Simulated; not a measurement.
## Na started on a Mg site in rocksalt MgSe, 64 atoms, charge −1

All numbers come from an electronic-structure code (PAW, plane waves, no spin–orbit coupling) at the single k point (¼, ¼, ¼) without its symmetry partners. The atoms were relaxed with PBEsol in a fixed cell; other functionals are single points on those atoms unless said otherwise. The valence top and gap of the host come from its small cell on a dense mesh, with the band extrema sought between the mesh points, lined up by the mean potential, PBEsol gap 1.78 eV, HSE06 gap 2.68 eV. The charge correction uses an assumed dielectric constant of 9.

Relaxed structure:

```xyz
64
Lattice="10.8995 0.0000 0.0000 0.0000 10.8995 0.0000 0.0000 0.0000 10.8995" Properties=species:S:1:pos:R:3 pbc="T T T"
Se    2.7149   10.8977   10.8985
Se    2.7000   10.8972    5.4510
Se    2.7005    5.4479    0.0029
Se    2.6129    5.4441    5.4495
Se    8.1820   10.8975    0.0010
Se    8.1965   10.8944    5.4504
Se    8.1950    5.4461    0.0007
Se    8.2815    5.4492    5.4509
Se    0.0003    2.7149    0.0011
Se   10.8943    2.7002    5.4515
Se   10.8982    8.1802   10.8969
Se   10.8990    8.1939    5.4502
Se    5.4467    2.6982    0.0026
Se    5.4472    2.6105    5.4493
Se    5.4481    8.1949    0.0007
Se    5.4454    8.2786    5.4502
Se   10.8993   10.8977    2.7154
Se   10.8954   10.8963    8.1819
Se   10.8966    5.4457    2.7012
Se   10.8952    5.4446    8.1998
Se    5.4456   10.8929    2.7019
Se    5.4452   10.8969    8.1978
Se    5.4464    5.4459    2.6177
Se    5.4456    5.4452    8.2862
Se    2.7158    2.7166    2.7179
Se    2.7159    2.7171    8.1766
Se    2.7162    8.1754    2.7149
Se    2.7153    8.1732    8.1748
Se    8.1750    2.7180    2.7176
Se    8.1733    2.7176    8.1776
Se    8.1777    8.1754    2.7159
Se    8.1725    8.1745    8.1765
Mg   10.8988   10.8959   10.8981
Mg   10.8960   10.8975    5.4472
Mg   10.8968    5.4470    0.0000
Mg   10.8980    5.4471    5.4507
Mg    5.4486   10.8954   10.8981
Mg    5.4454   10.8951    5.4481
Mg    5.4498    5.4458    0.0013
Mg    2.7298    2.7268   10.8959
Mg    2.7379    2.7372    5.4436
Mg    2.7288    8.1658   10.8930
Mg    2.7366    8.1568    5.4437
Mg    8.1688    2.7252   10.8950
Mg    8.1595    2.7351    5.4467
Mg    8.1682    8.1668   10.8975
Mg    8.1588    8.1592    5.4428
Mg    2.7274   10.8936    2.7303
Mg    2.7259   10.8957    8.1706
Mg    2.7327    5.4472    2.7403
Mg    2.7347    5.4455    8.1625
Mg    8.1674   10.8953    2.7314
Mg    8.1665   10.8963    8.1710
Mg    8.1539    5.4446    2.7421
Mg    8.1580    5.4467    8.1611
Mg   10.8956    2.7254    2.7322
Mg   10.8937    2.7261    8.1745
Mg   10.8970    8.1672    2.7289
Mg   10.8898    8.1685    8.1693
Mg    5.4466    2.7328    2.7377
Mg    5.4446    2.7334    8.1600
Mg    5.4465    8.1539    2.7440
Mg    5.4434    8.1579    8.1638
Na    5.4474    5.4431    5.4558
```

Chemical potentials μ are those of reference phases of the elements at zero temperature by the same functional (the usual solids, diamond for C, grey Sn, and the molecules H2, N2, O2, F2, Cl2, Br2 and S8).

```tsv
functional	E(defect) − E(host) − Σ nμ + q·E_VBM (eV)	monopole (eV)	alignment (eV)	formation energy at E_F = VBM (eV)	moment (μB)	wall time, shared host
PBEsol	1.39	0.21	0.02	1.62	0 (no spin)	5.8 s on NVIDIA GB300 (relaxation)
```

(1) Estimate the formation energy and moment that HSE06 gives on these atoms.

(2) How does the monopole term follow by hand for this cubic cell?

HSE06 one-electron levels near the gap (the ten most localised at most), from the host's valence top, not corrected for the charge's images:

```
level (eV)  spin  filling  atoms sharing it  element of the atom with most weight
     -0.13  both     2.00              41.2                                spread
     -0.13  both     2.00              41.2                                spread
```

All elements are taken at their own reference at once; growth conditions shift these energies, within the limits that competing phases set.

One k point and a cell of this size can leave errors of several tenths of an eV in such numbers.

Answers

(1) 2.13 eV at E_F = VBM (1.90 eV before the monopole term 0.21 eV and the alignment 0.02 eV), moment 0 (no spin).

(2) q²·α·e²/(4πε₀)/(2εL) with the Madelung constant α = 2.837 and e²/4πε₀ = 14.40 eV·Å: 1 × 2.837 × 14.40 / (2 × 9 × 10.899) = 0.21 eV.
